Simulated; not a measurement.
# ThAu2Si2 (ThCr2Si2 type): zero-pressure volume and bulk modulus with rPW86-PBE + rVV10

The task here is to estimate one member of a computed series from the others.

Program: an electronic-structure code. Level of theory: DFT rPW86-PBE + rVV10, scalar-relativistic, plane waves, PAW. These are calculated values, not measurements.

7 further runs of the same task are left out: 7 set aside as unsound or not needed.

## The starting structure

Symmetry: I4/mmm, No. 139, tetragonal system. The conventional cell has a = 4.338 Å, b = 4.338 Å, c = 10.145 Å, α = 90.00°, β = 90.00°, γ = 90.00°. Th (site symmetry 4/mmm) is surrounded by 8 Si at 3.28 Å and 8 Au at 3.34 Å. Au (site symmetry -4m2) is surrounded by 4 Si at 2.57 Å. Si (site symmetry 4mm) has 1 Si at 2.31 Å and 4 Au at 2.57 Å and 4 Th at 3.28 Å as nearest neighbours.

As a file:

```cif
data_structure
_symmetry_space_group_name_H-M 'I4/mmm'
_symmetry_Int_Tables_number 139
_cell_length_a 4.3376
_cell_length_b 4.3376
_cell_length_c 10.1449
_cell_angle_alpha 90.000
_cell_angle_beta 90.000
_cell_angle_gamma 90.000
_cell_volume 190.87
loop_
_atom_site_label
_atom_site_type_symbol
_atom_site_symmetry_multiplicity
_atom_site_Wyckoff_symbol
_atom_site_fract_x
_atom_site_fract_y
_atom_site_fract_z
_atom_site_occupancy
Th1 Th 2 a 0.00000 0.00000 0.00000 1
Au1 Au 4 d 0.00000 0.50000 0.25000 1
Si1 Si 4 e 0.00000 0.00000 0.38615 1
```

An earlier run on this cell at PBE gave 2.00 GPa at 19.087 Å³/atom (8×8×8 mesh), a metal on this mesh.

The first run:

File input.yaml:

```yaml
crystal:
  lattice:
    - [-2.1687822973, 2.1687822973, 5.0724531272]
    - [2.1687822973, -2.1687822973, 5.0724531272]
    - [2.1687822973, 2.1687822973, -5.0724531272]
  atoms:
    - { symbol: Th, position: [0.0, 0.0, 0.0] }
    - { symbol: Au, position: [0.75, 0.25, 0.5] }
    - { symbol: Au, position: [0.25, 0.75, 0.5] }
    - { symbol: Si, position: [0.3861536168, 0.3861536168, 0.0] }
    - { symbol: Si, position: [0.6138463832, 0.6138463832, 0.0] }
basis:
  ecutwfc: 420
  ecutrho_ratio: 4
kpoints:
  mp_grid: { grid: [8, 8, 8] }
hamiltonian:
  xc: { exchange: rpw86, correlation: pbe }
  dispersion: rvv10
scf:
  occupations: { method: gaussian, width: 0.05 }
output:
  forces: true
  stress: true
  eigenvalues: true
relax:
  f_tol: 0.02
  max_steps: 40
  cell: { stress_tol: 0.2, fix: [volume] }
```

Launch:

```bash
$ dft run input.yaml --threads 8 --pin off --max-ram 12288MiB --backend cpu --events-out ev --progress --plain --runs-dir out
```

Steps of the session up to this table: At the given cell; Stepping to 19.717 Å³/atom; Stepping to 19.798 Å³/atom; Volume × 0.98 of the new zero; Volume × 1.02 of the new zero; Volume × 0.96 of the new zero; Volume × 1.04 of the new zero.

One table of the session follows, with a row left open; its other results are not shown here.

It belongs to the step «Energy and pressure against volume». 

| volume (Å³/atom) | energy (meV/atom) | pressure (GPa) |
| --- | --- | --- |
| 19.006 | 13.46 | 5.57 |
| 19.402 | 3.33 | 2.68 |
| 19.798 | 0.00 | 0.09 |
| 20.194 | ? | ? |
| 20.590 | 10.71 | -4.24 |

**Question.** Estimate the row for volume (Å³/atom) = 20.194.

Worked estimate for «energy (meV/atom)». A straight line through the neighbours (19.798, 0.00) and (20.590, 10.71) gives 0.00 + (10.71 − 0.00) × (20.194 − 19.798) / (20.590 − 19.798) = 5.36; a parabola fitted to 3 rows on both sides gives 2.46.

As computed: energy (meV/atom): 2.69; pressure (GPa): -2.21. In «energy (meV/atom)» the line misses by +2.67 and the parabola by -0.23.

Cost: 8 of the runs behind this (inputs of 5 atoms) took 5.1 to 10 s of wall time each (median 8 s), on 8 threads of Arm Neoverse V1. Among them: PBE fixed-volume relaxation, 10 s. The hosts were shared, so the times are rough. The program was a development build.
